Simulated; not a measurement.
Nb2O5: the change of energy above lowest point and pressure with volume per atom

Equation of state of a cubic crystal from periodic Kohn-Sham density functional theory without spin; pressure corrected for the finite basis. The results are calculated, by a development build.

Cell of the first row (space group Pn-3m, No. 224):
```
CELL_PARAMETERS angstrom
4.98210 0.00000 0.00000
0.00000 4.98210 0.00000
0.00000 0.00000 4.98210
ATOMIC_POSITIONS crystal
Nb 0.00000 0.00000 0.00000
Nb 0.50000 0.50000 0.00000
Nb 0.50000 0.00000 0.50000
Nb 0.00000 0.50000 0.50000
O 0.50000 0.00000 0.00000
O 0.00000 0.50000 0.00000
O 0.00000 0.00000 0.50000
O 0.50000 0.50000 0.50000
O 0.75000 0.75000 0.25000
O 0.75000 0.25000 0.75000
O 0.25000 0.75000 0.75000
O 0.75000 0.25000 0.25000
O 0.25000 0.75000 0.25000
O 0.25000 0.25000 0.75000
```

Settings of every row: formula Nb2O5; structure type cubic X2O5; functional PBE; spin treatment none; k mesh 22x22x22; occupation method fermi-dirac; occupation width 0.061225619 eV; wave cutoff 420 eV; datasets soft-1 PAW; density cutoff ratio 4.

Limits: a cubic model structure, not a phase known at ambient conditions.

```csv
row,volume per atom (Å³),energy above lowest point (meV/atom),pressure (GPa)
1,8.833,31.27,18.742
2,9.021,13.42,11.822
3,9.209,?,?
4,9.397,0,0.039
5,9.585,2.94,-4.96
6,9.773,11.43,-9.444
7,9.96,24.9,-13.466
```

Question: what energy above lowest point and pressure should row 3 give?

Worked fit of energy above lowest point. Take u = (V_r/V)^(2/3) − 1 with V_r = 9.491 Å³ an atom, which is twice the finite (Eulerian) strain; such expansions in the strain, on which the Birch-Murnaghan equation of state is built, carry the rest volume and the bulk modulus. The shown rows have u = 0.04907, 0.03444, 0.00666, -0.00655, -0.01933, -0.03164. Least squares give energy above lowest point = 0.728 − 224.21 × u + 17131.1 × u² + 2468 × u³ meV/atom; a parabola predicts inner rows, each left out in turn, worse (root mean square 0.053 against 0.022 meV/atom). The rows lie off it by 0.00, -0.01, 0.00, 0.01, -0.02, 0.01. Its lowest point lies at u = 0.0065, or V = 9.399 Å³ an atom, and the curvature there gives the bulk modulus at fixed shape and fractions, B = (4/9)(1 + u)² E″(u)/V = 264 GPa. The withheld row has u = 0.02031, so the fit gives 0.728 − 224.21 × (0.02031) + 17131.1 × (0.02031)² + 2468 × (0.02031)³ = 3.26 meV/atom.

The calculation gave 3.25 meV/atom. The fit lies 0.01 meV/atom (0.032 % of the column's range) above it, one unit of the last digit.

Worked fit of pressure. Take u = (V_r/V)^(2/3) − 1 with V_r = 9.491 Å³ an atom, which is twice the finite (Eulerian) strain; such expansions in the strain, on which the Birch-Murnaghan equation of state is built, carry the rest volume and the bulk modulus. The shown rows have u = 0.04907, 0.03444, 0.00666, -0.00655, -0.01933, -0.03164. Least squares give pressure = −2.5255 + 378.431 × u + 1068.22 × u² + 1076.6 × u³ GPa; a parabola predicts inner rows, each left out in turn, worse (root mean square 0.022 against 0.0092 GPa). The rows lie off it by -0.001, 0.003, -0.004, -0.001, 0.005, -0.002 (root mean square 0.0031 GPa). The pressure vanishes at u = 0.0066, or V = 9.398 Å³ an atom, and there the bulk modulus at fixed shape and fractions is B = −V dP/dV = (2/3)(1 + u) dP/du = 263 GPa. The withheld row has u = 0.02031, so the fit gives −2.5255 + 378.431 × (0.02031) + 1068.22 × (0.02031)² + 1076.6 × (0.02031)³ = 5.610 GPa.

The calculation gave 5.612 GPa. The fit lies 0.002 GPa (0.0062 % of the column's range) below it; its largest miss of a shown row is 0.005 GPa.
